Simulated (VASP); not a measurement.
# From VASP inputs to the unnamed code: ZnSnP$_{2}$ (distorted II-IV-V2 ordering on zincblende lattice)

INCAR

```
ISMEAR = -1
LELF = .TRUE.
EDIFF = 1E-7
ENCUT = 520
LASPH = .TRUE.
LREAL = .FALSE.
SIGMA = 0.02
NBANDS = 26
LCHARG = .TRUE.
IBRION = -1
GGA = PE
PREC = Accurate
NSW = 0
ISIF = 2
LWAVE = .FALSE.
NELM = 120
```

KPOINTS

```
KPOINTS created by Atomic Simulation Environment
0
Gamma
6 6 6
0 0 0
```

POSCAR

```
Zn Sn P
 1.0000000000000000
     2.0474000000000001    1.2322000000000000    6.5560999999999998
    -2.1133999999999999    1.2879000000000000    6.5664999999999996
     0.0153000000000000   -2.1619999999999999    6.4978999999999996
 Zn  Sn  P
   1   1   2
Cartesian
 -1.8303895600000000  1.2717940700000001  6.6969770100000003
 -0.1599030900000000  0.2174331499999999  9.7471912799999991
 -0.0961251800000000  0.1036664200000000  7.0722414599999999
 -0.1758116799999998  0.4345670200000000 17.2365086699999992
```

VASP ran with the recommended PBE PAW datasets (36 valence electrons in the cell).

Write an unnamed-code input for this cell and level of theory.



```yaml
crystal:
  lattice:
    - [2.0474, 1.2322, 6.5561]
    - [-2.1134, 1.2879, 6.5665]
    - [0.0153, -2.162, 6.4979]
  atoms:
    - { symbol: Zn, position: [0.0726, 0.9365, 0.011] }
    - { symbol: Sn, position: [0.47, 0.5345, 0.4857] }
    - { symbol: P, position: [0.3378, 0.3754, 0.3682] }
    - { symbol: P, position: [0.8645, 0.9268, 0.8438] }
kpoints:
  mp_grid: { grid: [6, 6, 6] }
hamiltonian:
  xc: pbe
scf:
  occupations: { method: fermi_dirac, width: 0.02 }
  n_extra_bands: 5
output:
  forces: true
  stress: true
  eigenvalues: true
```

Other inputs would serve too.

```json
{"": "gap between bands v and c on the k mesh", "VASP": "-0.58 eV (bands overlap: a metal)", "unnamed code": "-0.58 eV (bands overlap: a metal)"}
{"": "least direct gap on the k mesh", "VASP": "0.30 eV", "unnamed code": "0.30 eV"}
{"": "pressure", "VASP": "2.1 GPa", "unnamed code": "2.1 GPa"}
{"": "largest force", "VASP": "2.74 eV/Å", "unnamed code": "2.72 eV/Å"}
```

The two codes use different PAW datasets and cutoffs. VASP's cell holds 36 valence electrons and the unnamed code's 36. The unnamed code's stress includes a Pulay correction; VASP's doesn't.

Cost: the PBE single point behind this (4 atoms in its input) took 15 min of wall time on one MPI rank of Intel Xeon Platinum 8488C. Command: `mpirun -np 1 vasp_std`. The host was shared with other jobs, which can slow a run.
